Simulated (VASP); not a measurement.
The system is CeO.

```xyz
2
Lattice="1.2319 0.7112 3.9304 -1.2319 0.7112 3.9304 0.0000 -1.4224 3.9304" Properties=species:S:1:pos:R:3 pbc="T T T"
Ce    0.0000    0.0000    5.8956
O     0.0000    0.0000    0.0000
```

The cell comes from a database or a generator and needn't be the stable form of this composition.

Base run:

```yaml
Program: VASP 6.6.1
Functional: LDA
Potentials_or_basis: VASP PAW LDA potentials, release 64 (Ce, O)
Cutoff: 520 eV
k_mesh: 9 × 9 × 9
Occupations: gaussian, width 0.05 eV
Spin: collinear spin, zero start
Starting_moments: "[0.0, 0.0] μB"
Hubbard_terms: Ce f U = 5 eV
```

Its results: band gap on the k mesh none (metal or under the smearing width); pressure 144.0 GPa; net moment 0.00 μB per cell.

The run is repeated on the same cell with these changes: hubbard terms from Ce f U = 5 eV to none. What comes out?

Band gap on the k mesh none (metal or under the smearing width); pressure 110.9 GPa; net moment 0.00 μB per cell.

Caveats: the magnetic or orbital state may not be the lowest; the pressure on the cell as given is tens of GPa; spin-orbit coupling is left out, which moves the levels of the heavy elements; without U or exact exchange the f levels are misplaced, which can close gaps and shift moments and volumes (some runs).

Wall time of the runs with 2 atoms in the input: LDA single point, 3 min; LDA+U single point, 4.4 min. They ran on one MPI rank of Intel Xeon Platinum 8488C (Sapphire Rapids). Launch command: `mpirun -np 1 vasp_std > vasp.out`. This isn't a like-for-like benchmark. The hosts were shared, so the times are rough.
